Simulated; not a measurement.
input.yaml

```yaml
crystal:
  lattice:
    - [0.0, 2.0519023272, 2.0519023272]
    - [2.0519023272, 0.0, 2.0519023272]
    - [2.0519023272, 2.0519023272, 0.0]
  atoms:
    - { symbol: Ag, position: [0.0, 0.0, 0.0] }
hamiltonian:
  xc: r2scan
  pseudopotentials:
    kind: paw
    paw:
      Ag: "pseudopotentials/Ag.paw"
basis:
  ecutwfc: 500
  fft_grid_basis: typed
kpoints:
  mp_grid: { grid: [22, 22, 22], shift: [0, 0, 0] }
magnetization:
  spin_polarized: false
scf:
  occupations: { method: fermi_dirac, width: 0.1 }
```

and its output:

```
Engine: dft, x86_64-unknown-linux-gnu
Pseudopotentials: kind: paw
Pseudopotential: Ag, paw, valence charge 19, recommended cutoff 500 eV (meta_gga) 
Functional definition: r2SCAN
  parameter k0 = 0.174
  parameter k1 = 0.065
  parameter a1 = 4.9479
  exchange = r2scan_x(k0 = k0, k1 = k1, a1 = a1)
  correlation = r2scan_c
Crystal: 1 atoms, lattice volume = 17.278 Å³
Basis set: ecut = 500 eV, 411 PW (Γ), exchange–correlation on 96×96×96 points (64 copies of the dense FFT grid, shifted against one another)
Bands: 14, of which v1, the nominal top of the filled ones, is band 10 counted from 1 (9 counted from 0)
Symmetry: 48 space group operations
Space group: Fm-3m (ITA 225), of the structure as read, at distance tolerance 2.6e-5 Å
k-points: 328 of 10648
Non-local potential: Ag, projectors of the file, l = 0: 3, l = 1: 2, l = 2: 2, l = 3: 1
PAW form: soft (Blöchl's): semilocal exchange-correlation on the pseudo side does not see the compensation charge
PAW frozen core: Ag, regenerated for the run's functional (the file was generated under x = pbe(κ = 0.804, μ = 0.2195149727645171), c = pbe(β = 0.06672455060314922))
PAW one-centre angular grid: Ag, 590 points (default); XC on 160 Gauss nodes
Initial density: superposition of atomic densities (neutral atoms: chi_scale 0, normalization atom), corrected by the library's trained network
Initial wavefunctions: pseudopotential atomic-orbital guess
Functional: x = r2scan, c = r2scan; τ floored in thin density (d = 2e-4 eV/Å³)
SCF iter   1: F=—  HF=-7603.953824 eV  |F-HF|=—  |Δ(HF+E_count)|=         —  Δρ=1.09e-2  dr2=1.88e-2  dr2_τ=5.74e-4  ethr=1.77e-3  ⟨swp⟩=4.5  Hψ=23449  notcnv=0
SCF iter   2: F=—  HF=-7603.950325 eV  |F-HF|=—  |Δ(HF+E_count)|=   3.50e-3  Δρ=5.45e-3  dr2=3.55e-3  dr2_τ=4.52e-4  ethr=9.90e-5  ⟨swp⟩=1.0  Hψ=7218  notcnv=0
SCF iter   3: F=—  HF=-7603.950510 eV  |F-HF|=—  |Δ(HF+E_count)|=   1.86e-4  Δρ=1.44e-3  dr2=3.74e-4  dr2_τ=1.13e-5  ethr=1.87e-5  ⟨swp⟩=1.0  Hψ=4620  notcnv=0
SCF iter   4: F=—  HF=-7603.950493 eV  |F-HF|=—  |Δ(HF+E_count)|=   1.69e-5  Δρ=3.26e-4  dr2=1.26e-5  dr2_τ=1.01e-6  ethr=1.97e-6  ⟨swp⟩=2.0  Hψ=6184  notcnv=0
SCF iter   5: F=—  HF=-7603.950490 eV  |F-HF|=—  |Δ(HF+E_count)|=   3.66e-6  Δρ=6.83e-5  dr2=6.05e-7  dr2_τ=2.38e-8  ethr=6.65e-8  ⟨swp⟩=2.5  Hψ=7658  notcnv=0
SCF iter   6: F=-7603.950490 eV  HF=-7603.950490 eV  |F-HF|=2.59e-9  |Δ(HF+E_count)|=   7.36e-9  Δρ=6.81e-6  dr2=5.17e-9  dr2_τ=2.85e-10  ethr=5.26e-10  ⟨swp⟩=2.8  Hψ=9958  notcnv=0
SCF 1 converged in 6 iterations: F = -7603.950490 eV  dr2 = 5.17e-9
SCF converged after 6 iterations
Free energy (F): -7603.950490 eV
Harris-Foulkes:  -7603.950490 eV  (|F-HF|=2.59e-9)
Internal energy: -7603.943490 eV  (E = F + TS)
E sigma→0 (E₀):  -7603.946990 eV
Entropy (-TS):   -0.007000 eV (-7.000 meV/atom)
Fermi energy:    17.105369 eV
--- Per-component energies (eV) ---
  E_band       = -259.297207
  E_kinetic    = 528.060921
  E_local      = -2218.873719  (includes V_loc(G=0)·N_el)
  E_nonlocal   = 81.248033
  E_hartree    = 1010.762509
  E_xc         = -178.457736
  E_vxc        = -262.919540  (∫ρ·V_xc dr)
  E_paw        = -3922.361543  (= ΣΔE_a)
  E_vpaw       = -427.270959  (= ΣTr[D̂ρ^β])
  E_aug_tail   = 0.000065  (compensation charges beyond the density's cutoff)
  E_vtau       = 18.929395  (kinetic-family band-sum trace: ∫τ·v_τ [+ j·A + Jᵃ·Aᵃ] dr)
  E_ewald      = -2903.812709
  E_core_change = -0.509311  (= ΣΔE_core)
  E_smearing   = -0.007000  (= −TS)
  E_closure    = -0.000000  (closes the sum)
  Σ components = -7603.950490   (vs F -7603.950490, Δ=0.00e0)
```

Run time: the run behind this took 11 s on one thread (processor not recorded). The program was a development build.
